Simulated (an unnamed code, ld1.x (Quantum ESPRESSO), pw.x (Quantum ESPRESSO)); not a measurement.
thorium: does the ultrasoft potential hold in the solid?

```json
{"Element": "thorium (Th)", "Generator": "ld1.x (Quantum ESPRESSO) 7.5", "Type": "ultrasoft", "Functional": "PBE", "Relativity": "scalar-relativistic", "Frozen core": "[Xe] 4f14 5d10", "Valence charge": "12", "Reference configuration": "5f0 6s2 6p6 6d2 7s1 7p0 (charge +1)", "Partial waves": "6s (bound): rcut 2.20, rcutus 2.80 bohr; 7s (bound): rcut 2.20, rcutus 2.80 bohr; 6p (bound): rcut 2.75, rcutus 3.75 bohr; 7p (bound, empty): rcut 2.75, rcutus 3.75 bohr; 6d (bound): rcut 4.20, rcutus 4.80 bohr; 6d channel at 1.35 Ry: rcut 4.20, rcutus 4.80 bohr; 5f (bound, empty): rcut 1.35, rcutus 1.85 bohr; 5f channel at -0.15 Ry: rcut 1.35, rcutus 1.85 bohr", "Local potential": "all-electron potential smoothed inside 3.45 bohr (lloc = -1)", "Core correction": "Bessel-smoothed model core inside 0.72 bohr", "Augmentation charge": "PSQ, inside the norm-conserving radii"}
```

Atomic tests: cutoffs needed: 10 Ry and 15 Ry (the cutoffs (Ry, on a coarse ladder) from which the occupation-weighted sum of valence levels, in a spherical-Bessel basis at the reference potential, stays within 10 and 1 mRy of its value at 400 Ry) The cutoffs count occupied waves only; the empty 5f level needs 35 Ry at the loose tolerance.; ghost test: no extra level below or beside the all-electron valence levels (s, p, d, f tested) (spherical-Bessel basis up to 400 Ry, 20 bohr box); configuration tests: test run stopped at test 3 of 7 (negative rho), 1 before it not solved.

Crystal test: bcc Th in pw.x 7.5, no spin, 12³ k-points, Fermi–Dirac smearing 0.01 Ry, cutoffs 40/560 Ry. The reference is all-electron LAPW (unnamed code) with the same functional, mesh and smearing; V0 and B0 come from Birch–Murnaghan fits to the pressures at five volumes. Errors are pseudo minus all-electron; Δ is the rms difference of the E(V) curves that follow from these fits, minima aligned, over ±6 % about the mean V0. Mesh and smearing are coarse, so the numbers serve the comparison and aren't converged zero-temperature values; the lattice is a test structure that the element need not adopt.

All-electron: a0 = 4.029 Å (V0 = 32.69 Å³/atom), B0 = 58.8 GPa.

Problem. How far does the potential miss the all-electron equation of state?

Solution. mean pressure error (GPa): +2.46; a0 (Å): 4.082; a0 error (%): +1.33; B0 error (%): -1.2; Δ (meV/atom): 17.0. The largest radius (4.80 bohr) exceeds half the bond length (3.30 bohr), so the spheres overlap, which is one possible source of error among others. This is a poor potential for the solid. Atomic configuration tests: test run stopped at test 3 of 7 (negative rho), 1 before it not solved. The logarithmic derivative shows an extra or strongly shifted pseudo pole above the reference energy (p near 0.41 Ry).

```csv
V (Å³/atom),P all-electron (GPa),P pseudo (GPa)
31.235,2.92,5.84
32.057,1.19,3.87
32.879,-0.33,2.10
33.701,-1.69,0.55
34.523,-2.89,-0.84
```

Problem. At the middle volume, how do free energy and pressure move when the wave cutoff is lowered (ecutrho held at 560 Ry)?

Solution.

| cutoff (Ry) | shift of F (meV/atom) | shift of P (GPa) |
| --- | --- | --- |
| 18 | +502.1 | +2.04 |
| 24 | +255.3 | -1.85 |
| 32 | +28.2 | -0.98 |

The run at the middle volume (72 k-points, 16 iterations) took about 31 s on one core of a shared host (AMD EPYC 9R45 96-Core Processor, 96 threads, 376 GiB, load 34).
